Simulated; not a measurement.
Theory: DFT PBE, scalar-relativistic, plane waves, PAW. Several structures of BaZrO3 from a search were relaxed, and the powder pattern of one of them was computed from 10° to 70° in 2θ (λ = 1.5406 Å).

Cu Kα1 powder pattern (kinematic, no thermal factors).
2θ (°) (relative intensity): 13.84 (2), 19.69 (23), 22.54 (12), 26.60 (100), 27.89 (6), 28.07 (52), 30.06 (55), 31.30 (64), 33.27 (1), 39.98 (17), 41.46 (9), 41.59 (70), 42.38 (8), 43.67 (27), 45.07 (2), 48.32 (4), 48.78 (21), 50.82 (2), 51.61 (12), 51.74 (16), 52.61 (2), 52.72 (18), 54.70 (26), 54.89 (4), 56.92 (24), 58.03 (11), 59.60 (4), 60.69 (8), 62.48 (5), 62.77 (4), 63.06 (1), 64.56 (1), 65.30 (3), 65.59 (1), 66.74 (12), 69.85 (9), 69.97 (12)

Question: Which structure gives it?
A. Space group P-31m (No. 162), trigonal, a = 5.726 Å, c = 10.508 Å. Ba is surrounded by 3 O at 2.45 Å, 3 O at 3.62 Å and 6 Zr at 3.95 Å; around Zr lie 6 O at 2.12 Å, 3 Zr at 3.31 Å and 6 Ba at 3.95 Å; around O lie 2 Zr at 2.12 Å and 1 Ba at 2.45 Å.
B. Space group Cmcm (No. 63), orthorhombic, a = 4.142 Å, b = 12.786 Å, c = 6.352 Å. Around Ba lie 1 O at 2.53 Å, 4 O at 2.73 Å, 2 O at 2.98 Å, 2 Zr at 3.44 Å and 1 Zr at 3.65 Å; Zr is surrounded by 4 O at 2.05–2.08 Å, 2 O at 2.35 Å, 2 Zr at 3.24 Å, 2 Ba at 3.44 Å and 1 Ba at 3.65 Å; O on a site of symmetry m2m is surrounded by 2 Zr at 2.08 Å and 1 Ba at 2.53 Å; 1 more site not described.
C. Space group Pm-3m (No. 221), cubic, a = 4.227 Å. Around Ba lie 12 O at 2.99 Å and 8 Zr at 3.66 Å; Zr has 6 O at 2.11 Å and 8 Ba at 3.66 Å; around O lie 2 Zr at 2.11 Å, 4 Ba at 2.99 Å and 8 O at 2.99 Å.

Answer: B. Its strongest line, at 2θ = 26.60°, has d = λ/(2 sin θ) = 3.349 Å and is the (1 1 1) reflection of the conventional Cmcm cell with a = 4.142 Å, b = 12.786 Å, c = 6.352 Å. The others have their strongest lines at 24.7° (P-31m); 29.9° (Pm-3m). In energy it lies 201 meV/atom above the lowest of those shown.

These are computed cells and needn't be stable.

Timing: 3 of the runs behind this (PBE cell relaxation; inputs of 5 to 10 atoms) needed 14 s to 2.4 min of wall time each, on one thread of Intel Xeon at 2.7 GHz. Launch command: `dft run input.yaml --threads 1 --pin off --max-ram 2560MiB --backend cpu --events-out ev --progress --plain --runs-dir out`. The hosts were shared, so the times are rough. The program was a development build.
